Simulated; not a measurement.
## What DFT gives for GaCo₂Si

```
CELL_PARAMETERS angstrom
4.18989 0.00000 0.00000
-2.07431 3.63951 0.00000
0.00000 0.00000 19.59529
ATOMIC_POSITIONS crystal
Co 0.45027 0.54664 0.51884
Co 0.80502 0.22032 0.43378
Si 0.10525 0.86031 0.47369
Ga 0.80276 0.22552 0.56622
```

Single point with r2SCAN, dipole correction along c with an applied field of -0.285 V/Å, no spin polarisation. Cutoff 500 eV, PAW datasets, 5×5×1 Γ-centred k mesh, fermi-dirac filling (width 0.0655 eV).

(1) Which atom feels the largest force, and which way?

(2) Describe some of the short contacts.

(3) Is there a gap?

(4) How is the charge shared?

Origin: a slab in vacuum, so it need not be a known compound. Caveats: the exchange-correlation potential is rough where the density is thin; no spin polarisation, so a magnetic state may lie lower; the k mesh is coarse if the cell is a metal; atoms or cell far from equilibrium; stress is the mean over slab and vacuum.

Results:

(1) The largest is on Co2: 2.49 eV/Å, components (-0.02, -0.09, 2.49). It makes 73° with the line to a nearest neighbour, Si3 at 2.46 Å.

(2) Co–Ga at 2.53 Å: least valence density 0.31 e/Å³ and ELF 0.35 there. Co–Co at 2.88 Å: least valence density 0.21 e/Å³ and ELF 0.33 there. Co–Si at 2.46 Å is left out, since its least density falls inside a PAW sphere. Both are smooth PAW fields, read partly inside the augmentation spheres.

(3) It is a metal, with about 5.6 states/eV a cell as the mean within 0.25 eV of the Fermi level, mostly Co d (80 %).

(4) Bader charges in e: Ga +0.25, Co -0.18 to +0.06, Si -0.12. In the mean Ga gives up most and Si takes most.

The run behind this (4 atoms in its input) took 88 s on 2 threads (processor not recorded). The program was a development build.
